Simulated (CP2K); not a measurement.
Crystal: CuO.

```
CELL_PARAMETERS angstrom
3.28802 0.00000 0.00000
-1.64401 2.84751 0.00000
0.00000 0.00000 5.38502
ATOMIC_POSITIONS crystal
Cu 0.66667 0.33333 0.00000
Cu 0.33333 0.66667 0.50000
O 0.66667 0.33333 0.62520
O 0.33333 0.66667 0.12520
```

Measurements of this composition are mostly on another form, of space group No. 15.

Base run:

```yaml
Program: CP2K 2026.2
Functional: optB88-vdW
Potentials_or_basis: POTENTIAL_UZH Cu GTH-PBE-q11, O GTH-PBE-q6; TZVP-MOLOPT-PBE-GTH basis
Density_cutoff: 11565 eV
k_mesh: 9 × 9 × 5
Occupations: fermi-dirac, width 0.05 eV
Spin: no spin polarisation
```

Its results: band gap on the k mesh none (metal or under the smearing width); pressure -8.0 GPa.

Task: After a change of settings the same cell gave: band gap on the k mesh none (metal or under the smearing width); pressure -13.2 GPa. Which change was it?
A. functional from optB88-vdW to PBEsol
B. functional from optB88-vdW to RPBE
C. functional from optB88-vdW to LDA

Result: A.

Caveats: the potentials were made for another functional, which shifts forces and pressure; the basis of atomic orbitals isn't converged, which shifts pressures, moduli and gaps; the run has no spin polarisation; semilocal functionals often make such compounds metallic where correlation or magnetic order opens a gap, which also shifts bond lengths.

Runs at the PBE level aren't shown here.

Timing: 6 timed runs behind this (inputs of 4 atoms) needed 62 s to 3.2 min of wall time each (median 72 s), on 2 MPI ranks of Arm Neoverse V2. Among them: LDA band structure, 62 s; PBEsol band structure, 70 s; RPBE band structure, 74 s; optB88-vdW band structure, 75 s; TASK band structure, 3.2 min. The times give a sense of scale, and aren't a controlled comparison. The hosts were shared, so the times are rough.
